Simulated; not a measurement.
**Zn5O3, before and after**

The guess for Zn5O3 was proposed by analogy with related compounds (P3m1, No. 156). Its size is a guess.

start.xyz

```xyz
8
Lattice="3.1500 0.0000 0.0000 -1.5750 2.7280 0.0000 0.0000 0.0000 12.1000" Properties=species:S:1:pos:R:3 pbc="T T T"
Zn    0.0000    0.0000    5.2030
Zn    0.0000    1.8187    7.8045
Zn    0.0000    1.8187    2.6015
Zn    0.0000    0.0000    0.0000
Zn    1.5750    0.9093    9.9825
O     0.0000    1.8187    4.5859
O     0.0000    0.0000    7.1753
O     0.0000    0.0000    1.9844
```

Method: DFT PBE, scalar-relativistic, plane waves, PAW. Cutoff 420 eV, Gaussian smearing, Γ-centred meshes. Cell and atoms relax first on a coarse mesh, the cell is then made exact in the group found at 0.06 to 0.08 Å, and last on a converged mesh; the steps can't lower the symmetry of their start. No spin polarisation.

end.xyz

```xyz
8
Lattice="3.2062 0.0000 0.0000 -1.6031 2.7767 0.0000 0.0000 0.0000 12.1879" Properties=species:S:1:pos:R:3 pbc="T T T"
Zn    0.0000    0.0000    5.2862
Zn    0.0000    1.8511    8.0678
Zn    0.0000    1.8511    2.5766
Zn    0.0000    0.0000   12.0586
Zn    1.6031    0.9256   10.1879
O     0.0000    1.8511    4.5415
O     0.0000    0.0000    7.2521
O     0.0000    0.0000    1.8400
```

The symmetry stays P3m1 (No. 156). The volume per atom grows by 4.4 %, from 13.0 to 13.6 Å³. The shortest distance goes from 1.92 Å (Zn–O) to 1.96 Å (Zn–O).

* Volume per atom: 13.56 Å³
* Density: 5.74 g/cm³
* Formation energy: −0.97 eV/atom
* Gap on the 12×12×4 mesh of the 8-atom cell: 0 eV (a metal)

Formation energies are uncorrected and refer to the elements' standard structures at the same level (O₂ as a molecule). Whether it is stable depends on the other phases of the system, which aren't compared here.

The last run used Gaussian smearing of 0.10 eV. A later test with randomly moved atoms came back to the same energy, though modes that don't fit the test's cell weren't probed.

Wall times with 8 atoms in the input, where recorded: PBE single point (2 runs), 36 s each; PBE cell relaxation (2 runs), 59 s to 3.1 min each. They ran on one thread of Arm Neoverse V2. Launch command: `dft run input.yaml --threads 1 --pin off --max-ram 2560MiB --backend cpu --events-out ev --progress --plain --runs-dir out`. This isn't a like-for-like benchmark. The hosts were shared with other jobs. The program was a development build.
